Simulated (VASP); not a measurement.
# AlGaN2 in VASP: one cell, several levels of theory, part 2 of 3

The system is AlGaN2, ordered on the zincblende lattice (R3m) with 4 atoms a cell, a generated structure that needn't be the ground state.

VASP 6.6.1, plane waves, PAW.

**3. LDA at this geometry**

Input file INCAR:

```
ENCUT = 520.000000
SIGMA = 0.010000
EDIFF = 1.00e-07
GGA = CA
PREC = Accurate
IBRION = -1
ISIF = 2
ISMEAR = 0
NBANDS = 21
NELM = 120
NSW = 0
LASPH = .TRUE.
LCHARG = .FALSE.
LWAVE = .FALSE.
LREAL = .FALSE.
```

Input file KPOINTS:

```
KPOINTS created by Atomic Simulation Environment
0
Gamma
10 10 10
0 0 0
```

Input file KPOINTS_OPT:

```
special points
9
Reciprocal
0.0000000000 0.0000000000 0.0000000000 1
0.5000000000 0.0000000000 0.0000000000 1
0.5000000000 0.1875000281 -0.1875000281 1
0.8124999719 0.5000000000 0.1875000281 1
0.5000000000 0.5000000000 0.5000000000 1
0.3437500140 0.0000000000 -0.3437500140 1
0.6562499860 0.3437500140 0.0000000000 1
0.5000000000 0.5000000000 0.0000000000 1
0.6562499860 0.6562499860 0.1875000281 1
```

Input file POSCAR:

```
Al Ga N
 1.0000000000000000
     1.5677238936055955    0.9051258119881991    5.1201613480772936
    -1.5677238936055955    0.9051258119881991    5.1201613480772936
    -0.0000000000000000   -1.8102516239763975    5.1201613480772936
 Al  Ga  N
   1   1   2
Cartesian
  1.5677238936055951  0.9051258119881990  5.1241189263407447
  0.0000000000000000  0.0000000000000003  7.6771268352387541
  0.0000000000000000  0.0000000000000001  5.7193659448271186
 -0.0000000000000000  0.0000000000000005 13.4803967206125126
```

The run uses the recommended LDA PAW datasets (26 valence electrons a neutral cell).

Command:

```sh
mpirun -np 1 vasp_std
```

Printed to the terminal (iteration lines stand in OSZICAR):

```text
POSCAR found type information on POSCAR AlGaN
 POSCAR found :  3 types and       4 ions
 LDA part: xc-table for (Slater(with rela. corr.)+CA(PZ))
 , standard interpolation
 POSCAR, INCAR and KPOINTS ok, starting setup
 FFT: planning ... GRIDC
 FFT: planning ... GRID_SOFT
 FFT: planning ... GRID
 WAVECAR not read
 entering main loop
 Start KPOINTS_OPT (optional k-point list driver)
k-point batch [1-9\9]
```

OSZICAR:

```text
N       E                     dE             d eps       ncg     rms          rms(c)
DAV:   1     0.183718731175E+03    0.18372E+03   -0.12469E+04  5210   0.180E+03
DAV:   2    -0.126121010172E+02   -0.19633E+03   -0.18331E+03  5341   0.426E+02
DAV:   3    -0.343600481106E+02   -0.21748E+02   -0.21468E+02  5747   0.110E+02
DAV:   4    -0.349316785746E+02   -0.57163E+00   -0.57063E+00  5956   0.189E+01
DAV:   5    -0.349421715418E+02   -0.10493E-01   -0.10492E-01  5783   0.246E+00    0.115E+01
DAV:   6    -0.303757971836E+02    0.45664E+01   -0.14550E+01  7184   0.504E+01    0.391E+00
DAV:   7    -0.303579174072E+02    0.17880E-01   -0.90245E-01  5182   0.745E+00    0.265E+00
DAV:   8    -0.303064583913E+02    0.51459E-01   -0.19561E-01  5993   0.403E+00    0.102E+00
DAV:   9    -0.302939151485E+02    0.12543E-01   -0.37586E-02  6463   0.295E+00    0.354E-01
DAV:  10    -0.302942769403E+02   -0.36179E-03   -0.55816E-03  5585   0.471E-01    0.979E-02
DAV:  11    -0.302942513904E+02    0.25550E-04   -0.14004E-04  6873   0.177E-01    0.325E-02
DAV:  12    -0.302942466778E+02    0.47126E-05   -0.34575E-05  6592   0.677E-02    0.133E-02
DAV:  13    -0.302942466617E+02    0.16043E-07   -0.28387E-06  6436   0.158E-02    0.711E-03
DAV:  14    -0.302942464935E+02    0.16827E-06   -0.12332E-06  6780   0.149E-02    0.186E-03
DAV:  15    -0.302942465014E+02   -0.79540E-08   -0.11811E-07  3301   0.262E-03
   1 F= -.30294247E+02 E0= -.30294247E+02  d E =-.529344E-78
       N       E                     dE             ncg
DAV:   1     0.584612550777E+04   -0.66238E+04      401
DAV:   2     0.412721992235E+04   -0.17189E+04      411
DAV:   3     0.394113794226E+04   -0.18608E+03      449
DAV:   4     0.393636868029E+04   -0.47693E+01      467
DAV:   5     0.393627769521E+04   -0.90985E-01      483
DAV:   6     0.393627552055E+04   -0.21747E-02      510
DAV:   7     0.393627550790E+04   -0.12650E-04      495
DAV:   8     0.393627550771E+04   -0.19668E-06      454
DAV:   9     0.393627550770E+04   -0.34538E-08      351
```

OUTCAR, selected sections:

```text
k-points           NKPTS =    116   k-points in BZ     NKDIM =    116   number of bands    NBANDS=     21

   NELECT =      26.0000    total number of electrons

   dimension x,y,z NGX =    40 NGY =   40 NGZ =   40
   dimension x,y,z NGXF=    80 NGYF=   80 NGZF=   80

  energy-cutoff  :      520.00
  volume of cell :       43.59
      direct lattice vectors                 reciprocal lattice vectors
     1.567723894  0.905125812  5.120161348     0.318933712  0.184136464  0.065102115
    -1.567723894  0.905125812  5.120161348    -0.318933712  0.184136464  0.065102115
     0.000000000 -1.810251624  5.120161348     0.000000000 -0.368272928  0.065102115

 k-points in reciprocal lattice and weights: KPOINTS created by Atomic Simulation Env
   0.00000000  0.00000000  0.00000000       0.001
   0.10000000 -0.00000000  0.00000000       0.006
   0.20000000 -0.00000000  0.00000000       0.006
   0.30000000  0.00000000  0.00000000       0.006
   0.40000000  0.00000000  0.00000000       0.006
   0.50000000 -0.00000000 -0.00000000       0.003
   0.10000000  0.10000000  0.00000000       0.006
   0.20000000  0.10000000  0.00000000       0.012
[... 108 more k-points ...]

 E-fermi :   5.6530

 k-point     1 :       0.0000    0.0000    0.0000
  band No.  band energies     occupation
      1      -9.9874      2.00000
      2      -8.7766      2.00000
      3      -7.7492      2.00000
      4      -7.7492      2.00000
      5      -7.4738      2.00000
      6      -7.4738      2.00000
      7      -6.6165      2.00000
      8      -1.1586      2.00000
      9       4.5243      2.00000
     10       4.5243      2.00000
     11       5.3671      2.00000
     12       5.5230      2.00000
     13       5.5230      2.00000
     14       8.2782      0.00000
     15      11.4175      0.00000
     16      14.5128      0.00000
     17      15.8916      0.00000
     18      15.8916      0.00000
     19      16.6503      0.00000
     20      16.6503      0.00000
     21      16.6833      0.00000

 k-point     2 :       0.1000   -0.0000    0.0000
  band No.  band energies     occupation
      1      -9.8712      2.00000
      2      -8.7451      2.00000
      3      -7.7315      2.00000
      4      -7.7300      2.00000
      5      -7.4885      2.00000
      6      -7.4744      2.00000
      7      -6.5551      2.00000
      8      -0.9901      2.00000
      9       3.9637      2.00000
     10       4.4278      2.00000
     11       4.6930      2.00000
     12       5.2884      2.00000
     13       5.3519      2.00000
     14       8.9790      0.00000
     15      11.9400      0.00000
     16      13.7116      0.00000
     17      15.8612      0.00000
     18      16.1813      0.00000
     19      16.3988      0.00000
     20      16.8810      0.00000
     21      16.9809      0.00000

 k-point     3 :       0.2000   -0.0000    0.0000
  band No.  band energies     occupation
      1      -9.5649      2.00000
      2      -8.6608      2.00000
      3      -7.6825      2.00000
      4      -7.6620      2.00000
      5      -7.5091      2.00000
      6      -7.4724      2.00000
      7      -6.3900      2.00000
      8      -0.5111      2.00000
      9       2.7270      2.00000
     10       3.2326      2.00000
     11       4.1932      2.00000
     12       4.9306      2.00000
     13       4.9686      2.00000
     14      10.1153      0.00000
     15      12.2571      0.00000
     16      13.2985      0.00000
     17      15.1722      0.00000
     18      16.3820      0.00000
     19      16.8288      0.00000
     20      17.1113      0.00000
     21      17.4687      0.00000

 k-point     4 :       0.3000    0.0000    0.0000
  band No.  band energies     occupation
      1      -9.2243      2.00000
      2      -8.5193      2.00000
      3      -7.6344      2.00000
      4      -7.6148      2.00000
      5      -7.4572      2.00000
      6      -7.3758      2.00000
      7      -6.1794      2.00000
      8       0.1147      2.00000
      9       1.4769      2.00000
     10       1.8504      2.00000
     11       3.9368      2.00000
     12       4.4044      2.00000
     13       4.4480      2.00000
     14      10.9563      0.00000
     15      11.4672      0.00000
     16      13.6635      0.00000
     17      14.8906      0.00000
     18      16.1009      0.00000
     19      16.8321      0.00000
     20      17.3462      0.00000
     21      18.1222      0.00000

 k-point     5 :       0.4000    0.0000    0.0000
  band No.  band energies     occupation
      1      -9.0446      2.00000
      2      -8.3371      2.00000
      3      -7.6329      2.00000
      4      -7.6098      2.00000
      5      -7.4291      2.00000
      6      -6.9988      2.00000
      7      -6.0503      2.00000
      8      -0.1003      2.00000
      9       0.8081      2.00000
     10       1.5844      2.00000
     11       3.6026      2.00000
     12       3.7616      2.00000
     13       4.0712      2.00000
     14      10.9497      0.00000
     15      11.2507      0.00000
     16      13.4107      0.00000
     17      14.7620      0.00000
     18      15.9567      0.00000
     19      17.0227      0.00000
     20      17.6430      0.00000
     21      18.3416      0.00000

 k-point     6 :       0.5000   -0.0000   -0.0000
  band No.  band energies     occupation
      1      -9.0036      2.00000
      2      -8.2568      2.00000
      3      -7.6421      2.00000
      4      -7.6040      2.00000
      5      -7.4142      2.00000
      6      -6.7197      2.00000
      7      -6.0711      2.00000
      8      -0.4450      2.00000
      9       0.4114      2.00000
     10       2.3861      2.00000
     11       2.7937      2.00000
     12       3.7091      2.00000
     13       3.9218      2.00000
     14      10.8654      0.00000
     15      11.1315      0.00000
     16      13.3491      0.00000
     17      14.6419      0.00000
     18      16.1061      0.00000
     19      16.9569      0.00000
     20      17.7726      0.00000
     21      18.2992      0.00000

[... the tables of k-points 7 to 116 left out ...]

  Total       -1.0377291     -1.0377291     -1.0675445      0.0000000     -0.0000000      0.0000000
  in kB      -38.1400417    -38.1400417    -39.2358555      0.0000000     -0.0000000      0.0000000
  external PRESSURE =     -38.5053129 kB  Pullay stress =       0.0000000 kB

 POSITION                                       TOTAL-FORCE (eV/Angst)
 -----------------------------------------------------------------------------------
      0.00000      0.00000      0.00396         0.000000      0.000000      0.014892
      0.00000      0.00000      7.67713         0.000000      0.000000      0.005521
      0.00000      0.00000      5.71937         0.000000      0.000000      0.062639
      0.00000      0.00000     13.48040         0.000000     -0.000000     -0.083052
 -----------------------------------------------------------------------------------
    total drift:                                0.000000      0.000000      0.000029

  FREE ENERGIE OF THE ION-ELECTRON SYSTEM (eV)
  ---------------------------------------------------
  free  energy   TOTEN  =       -30.2942465014 eV

  energy  without entropy=      -30.2942465014  energy(sigma->0) =      -30.29424650
```

Hardware: 1 MPI rank of Intel Xeon Platinum 8488C, shared host.

The levels at the points of KPOINTS_OPT are read from vasprun.xml.

Near the gap, in eV above the top of the last filled band v; c is the band after it:

| point | v−1 | v | c | c+1 |
| --- | --- | --- | --- | --- |
| Γ | 0.00 | 0.00 | 2.76 | 5.89 |
| L | -1.81 | -1.60 | 5.34 | 5.61 |
| B1 | -1.84 | -1.78 | 5.56 | 5.84 |
| B | -1.84 | -1.78 | 5.56 | 5.84 |
| Z | -0.18 | -0.18 | 4.71 | 5.46 |
| X | -2.05 | -1.70 | 5.38 | 6.36 |
| Q | -2.05 | -1.70 | 5.38 | 6.36 |

The LDA gap is 2.76 eV, direct at Γ. The pressure is -3.85 GPa, and the largest force is 0.083 eV/Å, on atom 4 (N).

(Continued in part 3 of 3.)

Time and hardware: 3 timed runs behind this (inputs of 4 atoms) took 4.5 to 4.8 min of wall time each, on one MPI rank of Intel Xeon Platinum 8488C. For example: LDA single point, 4.6 min. The machines were shared with other jobs.
